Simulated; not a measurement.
# ThN (CrB type): other levels of theory at one geometry

One table from this session's results is given with a row withheld; the runs are named, their logs left out.

Method: DFT at several levels, plane waves, PAW.

4 further runs of the same task are left out: 3 that didn't finish, 1 set aside as unsound or not needed.

**The structure to begin with**

It takes space group Cmcm (No. 63, orthorhombic). Conventional cell: a = 3.467 Å, b = 14.138 Å, c = 3.471 Å, α = 90.00°, β = 90.00°, γ = 90.00°. Th (site symmetry m2m) has 5 N at 2.37 to 2.50 Å as nearest neighbours. N (site symmetry m2m) is surrounded by 5 Th at 2.37 to 2.50 Å.

Coordinates:

```
CELL_PARAMETERS angstrom
1.73366 -7.06906 0.00000
1.73366 7.06906 0.00000
0.00000 0.00000 3.47060
ATOMIC_POSITIONS crystal
Th 0.85077 0.14923 0.25000
Th 0.14923 0.85077 0.75000
N 0.68338 0.31662 0.25000
N 0.31662 0.68338 0.75000
```

This cell comes from an earlier session at PBE: 21.267 Å³/atom at 0.01 GPa, on a 10×10×10 mesh, no gap.

Levels to run: PBE+SOC; r²SCAN; PBEsol; LDA; HSE06. Hardware: 2 threads of Arm Neoverse V1, shared host.

The first run:

Contents of input.yaml:

```yaml
crystal:
  lattice:
    - [1.7336644947, -7.0690634245, 0.0]
    - [1.7336644947, 7.0690634245, 0.0]
    - [0.0, 0.0, 3.4706042397]
  atoms:
    - { symbol: Th, position: [0.8507705658, 0.1492294342, 0.25] }
    - { symbol: Th, position: [0.1492294342, 0.8507705658, 0.75] }
    - { symbol: "N", position: [0.6833838903, 0.3166161097, 0.25] }
    - { symbol: "N", position: [0.3166161097, 0.6833838903, 0.75] }
basis:
  ecutwfc: 420
  ecutrho_ratio: 4
kpoints:
  mp_grid: { grid: [10, 10, 10] }
hamiltonian:
  xc: pbe
scf:
  occupations: { method: gaussian, width: 0.05 }
output:
  forces: true
  stress: true
  eigenvalues: true
  populations: true
  hubbard: { sites: [{ species: Th, l: f }] }
  dos: { projected: true, de: 0.02 }
  write_density: true
  write_potential: true
  elf: true
  volumetric_format: npy
magnetization:
  noncollinear: true
  spin_orbit: true
```

The run is started by

```sh
> dft run input.yaml --threads 2 --pin off --max-ram 3072MiB --backend cpu --events-out ev --progress --plain --runs-dir out
```

Among the steps run: PBE+SOC; r²SCAN; PBEsol; LDA; HSE06.

One table of the session follows, with a row left open; its other results are not shown here.

| level | pressure (GPa) |
| --- | --- |
| PBE | 0.0 |
| LDA | -6.2 |
| PBEsol | -4.0 |
| PBE+SOC | ? |
| r²SCAN | -0.1 |
| HSE06 | -1.9 |

Q: Estimate the row for PBE+SOC from the others.

The run gave: pressure (GPa): -0.3. In the column «pressure (GPa)» it lies between HSE06 (-1.9) and r²SCAN (-0.1).

The pressure runs from -6.2 GPa (LDA) to 0.0 GPa (PBE); a negative pressure means that level wants a smaller cell, a positive one a larger cell. Total energies of different levels have different zeros and can't be compared.

To keep in mind: Warnings in the runs' records: filled band counts differ across k points, stress exchange threshold loose, stress scf threshold loose.

Wall time of the runs with 4 atoms in the input: LDA single point, 15 s; PBEsol single point, 15 s; r2SCAN single point, 45 s; PBE single point, 70 s; PBE single point with spin-orbit coupling, 2.4 min; HSE06 single point, 3.4 min. They ran on 2 threads of Arm Neoverse V1. Each time covers all that its run computed. The machines were shared with other jobs. The program was a development build.
